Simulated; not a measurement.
Computed with DFT PBE, scalar-relativistic, plane waves, PAW. Settings: cutoff 420 eV, Γ-centred meshes spaced at most about 0.3 Å⁻¹, and about 0.25 Å⁻¹ or finer for metals (2π included), Gaussian smearing. No spin polarisation.

All energies are static (0 K, no zero-point motion).

Question: Order these relaxed structures of Cd4SbO by energy, lowest first, with the energy over the lowest of them.
A.

```
CELL_PARAMETERS angstrom
0.00000 4.03281 4.03281
4.03281 0.00000 4.03281
4.03281 4.03281 0.00000
ATOMIC_POSITIONS crystal
Cd 0.37573 0.37573 0.37573
Cd 0.87282 0.37573 0.37573
Cd 0.37573 0.37573 0.87282
Cd 0.37573 0.87282 0.37573
Sb 0.00000 0.00000 0.00000
O 0.75000 0.75000 0.75000
```

B.

```
CELL_PARAMETERS angstrom
4.43607 0.00000 0.00000
0.00000 4.43607 0.00000
0.00000 0.00000 7.06034
ATOMIC_POSITIONS crystal
Cd 0.50000 0.00000 0.70710
Cd 0.00000 0.50000 0.29290
Cd 0.50000 0.00000 0.29290
Cd 0.00000 0.50000 0.70710
Sb 0.00000 0.00000 0.00000
O 0.50000 0.50000 0.50000
```

C.

```
CELL_PARAMETERS angstrom
-2.96766 2.96766 4.79248
2.96766 -2.96766 4.79248
2.96766 2.96766 -4.79248
ATOMIC_POSITIONS crystal
Cd 0.75000 0.25000 0.50000
Cd 0.25000 0.75000 0.50000
Cd 0.79117 0.79117 0.00000
Cd 0.20883 0.20883 0.00000
Sb 0.50000 0.50000 0.00000
O 0.00000 0.00000 0.00000
```

D.

```
CELL_PARAMETERS angstrom
5.73169 0.00000 0.00000
0.00000 5.73169 0.00000
0.00000 0.00000 5.73169
ATOMIC_POSITIONS crystal
Cd 0.21997 0.21997 0.21997
Cd 0.21997 0.78003 0.78003
Cd 0.78003 0.78003 0.21997
Cd 0.78003 0.21997 0.78003
Sb 0.50000 0.50000 0.50000
O 0.00000 0.00000 0.00000
```

Answer: B (0 meV/atom), D (30 meV/atom), C (226 meV/atom), A (346 meV/atom). Forms: B P4/mmm; D P-43m; C I4/mmm; A F-43m. Counting Cd or Sb atoms around O (for each partner element, those within 1.25 times its shortest distance or 1.15 times the sum of covalent radii, where it is the nearest in units of that sum or under 1.3; the shortest distance is added where it is long for a bond): B has O 8 from 2.7 Å; D has O 4; C has O 2; A has O 12 from 3.3 Å. All come from invented guesses.

For metals, differences of a few meV/atom aren't resolved. Spin–orbit coupling, which can matter for Sb, is left out. Cells relaxed within their symmetry can be saddle points. Some types were kept out of the candidates beforehand, so the set may lack a known form.
